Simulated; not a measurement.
An ordered 4-atom cell of NaInSe₂ on the rocksalt lattice (R-3m) (r2SCAN geometry), in the program:

```
CELL_PARAMETERS angstrom
1.99876 1.15398 6.96065
-1.99876 1.15398 6.96065
0.00000 -2.30797 6.96065
ATOMIC_POSITIONS crystal
Na 0.00000 0.00000 0.00000
In 0.50000 0.50000 0.50000
Se 0.24055 0.24055 0.24055
Se 0.75945 0.75945 0.75945
```

G0W0@PBE with 362 empty bands, a screening cutoff of 140 eV and a 4×4×4 mesh (PAW, contour deformation) gives 1.902 eV over the mesh points, from a PBE gap of 1.135 eV; it sums over 389 bands with 349 plane waves in the screening and a wave cutoff of 420 eV. The G0W0 figures hold for the stated bands, cutoff and mesh and aren't extrapolated. (Calculated; spin-unpolarised; the phase may be known or hypothetical.)

**Question.** Estimate the gap with starting point HSE06.

**Answer.** 2.330 eV (+0.428 eV), from a Kohn-Sham gap of 1.929 eV.

**Question.** Estimate the gap with empty bands 156, screening cutoff 80 eV.

**Answer.** 1.836 eV (-0.066 eV), from a Kohn-Sham gap of 1.135 eV.

Spin-orbit coupling is left out, which matters wherever the heavy atoms make up the band edges.

With a shallow d shell on the cation, G0W0 converges slowly in bands and cutoff, so these values are in doubt.

Cost: 3 timed runs behind this (inputs of 4 atoms) took 2.5 to 15 min of wall time each, on 2 threads of Arm Neoverse V1. Launch command: `dft run input.yaml --threads 2 --pin off --max-ram 3686MiB --backend cpu --events-out ev --progress --plain --runs-dir out`. The hosts were shared, and the program was a development build.
